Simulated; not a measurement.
# Zone-centre phonons of YSb at 3.6 GPa: input and output

Computed with DFT PBE+D3(BJ), scalar-relativistic, plane waves, PAW.

Launched with:
```bash
dft run input.yaml --threads 1 --pin off --max-ram 2560MiB --backend cpu --events-out ev --progress --plain --runs-dir out
```

Input (bare energies are in eV):
```yaml
crystal:
  lattice:
    - [3.6883, 0.0, 0.0]
    - [0.0, 3.6883, 0.0]
    - [0.0, 0.0, 3.6883]
  atoms:
    - { symbol: "Y", position: [0.0, 0.0, 0.0] }
    - { symbol: Sb, position: [0.5, 0.5, 0.5] }
basis:
  ecutwfc: 420
kpoints:
  mp_grid: { grid: [12, 12, 12] }
hamiltonian:
  xc: pbe
  dispersion: d3bj
scf:
  occupations: { method: fermi_dirac, width: 0.15 }
output:
  eigenvalues: true
phonons:
  method: dfpt
  eigenvectors: true
```

The end of the output:
```
--- Phonons (Γ-DFPT): 2 representative perturbations + reference, on 196 of 1728 k-points (Σ response iterations 6) ---
  k mesh reduced under 8 symmetry operations, with k and −k counted as one. Each operation leaves every solved perturbation unchanged. A smaller set is not used because it would not reduce the number of displacements ...
  ASR residual: 3.822e-4 → 0.000e0 eV/Å²; symmetrization residual: 5.336e-5 eV/Å²
  pairwise dispersion correction: d3bj (s6 = 1.0, s8 = 0.7875, a1 = 0.4289, a2_bohr = 4.4407), with the weights of each atom's references fixed at the reference crystal's, and the forces and stress that the weights' published response gives ...
  ASR residual per site (eV/Å²): 3.82e-4 1.10e-5
  Γ frequencies (cm⁻¹): 0.00 0.00 0.00 135.29 135.29 135.29
  non-analytic LO–TO correction: not included (Born effective charges unavailable; polar crystals: no LO–TO splitting at Γ)
```

It took 44 s on 1 thread of Arm Neoverse V2 (shared host), peak memory 0.77 GiB.

The cell is the ideal cubic caesium chloride prototype; whether it is the stable structure of this composition wasn't checked. In a metal, frequencies and elastic constants depend on the k mesh and the smearing, soft modes and shear constants most.